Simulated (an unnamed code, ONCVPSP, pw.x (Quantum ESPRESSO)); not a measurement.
**From atom to crystal: ONCV potential for hydrogen**

| Item | Value |
| --- | --- |
| Element | hydrogen |
| Generator | ONCVPSP 4.0.1 |
| Type | optimised norm-conserving Vanderbilt (ONCV) |
| Functional | PBEsol |
| Relativity | scalar-relativistic |
| Frozen core | none |
| Valence charge | 1 |
| Reference configuration | 1s1 |
| Partial waves | 1s: rc 0.95 bohr, ncon 3, nbas 6, qcut 6.5 1/bohr, 2 projectors, debl 1.1 Ha; p scattering state at 0.16 Ha: rc 1.00 bohr, ncon 3, nbas 6, qcut 6.7 1/bohr, 2 projectors, debl 2.7 Ha |
| Local potential | polynomial inside 0.75 bohr (lpopt 5, dvloc0 3 Ha) |
| Core correction | none |

Atomic tests: cutoffs needed: 16 Ha and 41 Ha (the cutoffs (Ha) at which the residual kinetic energy of the hardest occupied pseudo-wave falls to 1 and 0.1 mHa per electron); ghost test: no bound ghost flagged; no localised positive-energy state flagged.

Crystal test: sc H in pw.x 7.5, no spin, 18³ k-points, Fermi–Dirac smearing 0.01 Ry, cutoffs 95/380 Ry. The lattice is a test structure that the element need not adopt, and mesh and smearing are coarse.

pw.x input:

```
&control
  calculation='scf', prefix='x', pseudo_dir='./', outdir='./tmp', tstress=.true., disk_io='none'
/
&system
  ibrav=0, nat=1, ntyp=1, ecutwfc=95, ecutrho=380, nbnd=7,
  occupations='smearing', smearing='fd', degauss=0.01
/
&electrons
  conv_thr=1e-09, mixing_beta=0.4, electron_maxstep=70
/
ATOMIC_SPECIES
H 1.0 H.UPF
CELL_PARAMETERS angstrom
  1.44112695 0.00000000 0.00000000
  0.00000000 1.44112695 0.00000000
  0.00000000 0.00000000 1.44112695
ATOMIC_POSITIONS crystal
H 0.0000 0.0000 0.0000
K_POINTS automatic
18 18 18 0 0 0
```

```bash
pw.x < H.scf.in > H.scf.out
```

**Question.** How does the run end?

**Answer.** It converges; the pressure is 0.52 GPa against 1.30 GPa from all-electron LAPW.  The log shows:

```
Message from routine setup:
     using ibrav=0 with symmetry is DISCOURAGED, use correct ibrav instead
     lattice parameter (alat)  =       2.7233  a.u.
     unit-cell volume          =      20.1978 (a.u.)^3
     number of electrons       =         1.00
     number of Kohn-Sham states=            7
     kinetic-energy cutoff     =      95.0000  Ry
     charge density cutoff     =     380.0000  Ry
     scf convergence threshold =      1.0E-09
     Exchange-correlation= PBESOL
     number of k points=   220  Fermi-Dirac smearing, width (Ry)=  0.0100
     iteration #  1     ecut=    95.00 Ry     beta= 0.40
     total energy              =      -1.08173912 Ry
     estimated scf accuracy    <       0.00026693 Ry
     iteration #  2     ecut=    95.00 Ry     beta= 0.40
     total energy              =      -1.08174677 Ry
     estimated scf accuracy    <       0.00009613 Ry
     iteration #  3     ecut=    95.00 Ry     beta= 0.40
     total energy              =      -1.08174698 Ry
     estimated scf accuracy    <          5.5E-09 Ry
     iteration #  4     ecut=    95.00 Ry     beta= 0.40
     total energy              =      -1.08174698 Ry
     estimated scf accuracy    <          8.7E-09 Ry
     iteration #  5     ecut=    95.00 Ry     beta= 0.40
     the Fermi energy is     3.0743 ev
!    total energy              =      -1.08174698 Ry
     estimated scf accuracy    <          2.8E-12 Ry
     smearing contrib. (-TS)   =      -0.00046183 Ry
     The total energy is F=E-TS. E is the sum of the following terms:
     one-electron contribution =       0.60086559 Ry
     hartree contribution      =       0.02558212 Ry
     xc contribution           =      -0.66588630 Ry
     ewald contribution        =      -1.04184657 Ry
     convergence has been achieved in   5 iterations
          total   stress  (Ry/bohr**3)                   (kbar)     P=        5.23
     Message from routine punch:
     Nothing written, as per user request (disk_io='none')
```

Run time: one of the runs behind this, made with ONCVPSP, took 1.5 s of wall time on one thread of Intel Xeon at 2.6 GHz. Command: `oncvpsp.x < H.dat > H.out`. The machine was shared with other jobs, which can slow a run.
